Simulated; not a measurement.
The calculation used an electronic-structure code, DFT PBE, scalar-relativistic, plane waves, PAW. All cells share a 420 eV cutoff and Γ-centred k meshes spaced at most about 0.3 Å⁻¹ (about 0.25 or finer for metals, 2π included). No spin polarisation.

All energies are static (0 K, no zero-point motion).

Question: Order these relaxed structures of ZrAl₅N₆ by energy, lowest first, with the energy over the lowest of them.
A. Space group P4/mmm (No. 123), tetragonal, a = 2.991 Å, c = 12.531 Å. Around Zr lie 4 N at 2.12 Å, 2 N at 2.31 Å, 4 Zr at 2.99 Å and 8 Al at 3.12 Å; Al on a site of symmetry 4mm is surrounded by 2 N at 1.98 Å and 4 N at 2.12 Å; Al on a second site of symmetry 4mm is surrounded by 1 N at 1.99 Å, 4 N at 2.12 Å, 1 N at 2.29 Å, 8 Al at 2.91–2.99 Å and 4 Zr at 3.12 Å; around N on a site of symmetry 4mm lie 1 Al at 1.98 Å, 4 Al at 2.12 Å and 1 Zr at 2.31 Å; 4 more sites not described.
B. Space group P-3m1 (No. 164), trigonal, a = 2.937 Å, c = 14.621 Å. Zr is surrounded by 6 N at 2.26 Å, 6 Zr at 2.94 Å and 6 Al at 3.12 Å; around Al on a site of symmetry 3m lie 6 N at 2.03–2.07 Å, 9 Al at 2.90–2.94 Å and 3 Zr at 3.12 Å; Al on a second site of symmetry 3m has 6 N at 2.06 Å; N on its first site has 3 Al at 2.03 Å and 3 Zr at 2.26 Å; 3 more sites not described.
C. Space group P-6m2 (No. 187), hexagonal, a = 2.913 Å, c = 15.550 Å. Around Zr lie 6 N at 2.24 Å, 6 Zr at 2.91 Å and 6 Al at 3.18 Å; Al on a site of symmetry 3m is surrounded by 6 N at 2.10–2.11 Å; around Al on a site of symmetry -6m2 lie 6 N at 2.11 Å; around N on its first site lie 6 Al at 2.10–2.11 Å and 2 N at 2.49–2.53 Å; 3 more sites not described.

Answer: B (0 meV/atom), A (75 meV/atom), C (455 meV/atom). Counting N atoms around Al and Zr (those within 1.25 times the shortest such distance or 1.15 times the sum of covalent radii; a plus sign parts nearer from farther groups): B has Zr 6, Al 6; A has Zr 4+2, Al 6; C has Zr 6, Al 6. All come from invented guesses.

A magnetic state wasn't ruled out in cells without spin, among them P-3m1, P4/mmm, P-6m2. Cells relaxed within their symmetry can be saddle points. Some types were kept out of the candidates beforehand, so the set may lack a known form.
